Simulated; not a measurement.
Theory: DFT PBE, scalar-relativistic, plane waves, PAW. Each cell gets a short relaxation within its symmetry: 420 eV, a coarse mesh through Γ, smearing of 0.2 eV, at most 16 steps to 0.08 eV/Å and 0.8 GPa. No spin polarisation. Energies are free energies per atom, good to about 0.1 eV/atom between metallic cells, end volumes are rough, and groups of ends are read at 0.1 Å.

Two unrelaxed guesses for Tl2CdGeTe4:

A.

Space group P-6m2 (No. 187). a = 6.379 Å, b = 6.379 Å, c = 6.824 Å, α = 90.00°, β = 90.00°, γ = 120.00°
| atom | site | symmetry | x | y | z |
| --- | --- | --- | --- | --- | --- |
| Tl | 1a | -6m2 | 0.0000 | 0.0000 | 0.0000 |
| Tl | 1b | -6m2 | 0.0000 | 0.0000 | 0.5000 |
| Cd | 1e | -6m2 | 0.6667 | 0.3333 | 0.0000 |
| Ge | 1f | -6m2 | 0.6667 | 0.3333 | 0.5000 |
| Te | 1c | -6m2 | 0.3333 | 0.6667 | 0.0000 |
| Te | 3k | mm2 | 0.4628 | 0.5372 | 0.5000 |

B.

Space group Pmm2 (No. 25). a = 4.372 Å, b = 4.372 Å, c = 12.878 Å, α = 90.00°, β = 90.00°, γ = 90.00°
```csv
atom,site,symmetry,x,y,z
Tl,1a,mm2,0.0000,0.0000,0.1361
Tl,1a,mm2,0.0000,0.0000,0.6361
Cd,1c,mm2,0.5000,0.0000,0.9967
Ge,1b,mm2,0.0000,0.5000,0.4967
Te,1a,mm2,0.0000,0.0000,0.3606
Te,1a,mm2,0.0000,0.0000,0.8606
Te,1d,mm2,0.5000,0.5000,0.1449
Te,1d,mm2,0.5000,0.5000,0.6449
```

Problem. Which is lower as given, and which after relaxing?

Solution. As given, B is lower by 1.02 eV/atom. Relaxed, B is lower by 0.41 eV/atom, so the order holds. A goes from P-6m2 at 30.1 Å³/atom to P-6m2 at 39.5 Å³/atom and gains 0.88 eV/atom. B goes from Pmm2 at 30.8 Å³/atom to Pmm2 at 39.0 Å³/atom and gains 0.27 eV/atom. The closest pair in A goes from Ge–Te at 2.25 Å to Ge–Te at 2.61 Å. The closest pair in B goes from Cd–Te and Ge–Te at 2.80 Å to Ge–Te at 2.69 Å. At the end: the shortest distance is 2.61 Å (Ge–Te) in A and 2.69 Å (Ge–Te) in B.

These runs have no spin–orbit coupling, which can matter for Te and Tl.

Cost: of two of the runs behind this (PBE cell relaxation; inputs of 8 atoms), the shorter needed 78 s of wall time and the longer 2.3 min, on one thread of AMD EPYC 9R45 (Zen 5). Launch command: `dft run input.yaml --threads 1 --pin off --max-ram 2560MiB --backend cpu --events-out ev --progress --plain --runs-dir out`. The hosts were shared, so the times are rough. The program was a development build.
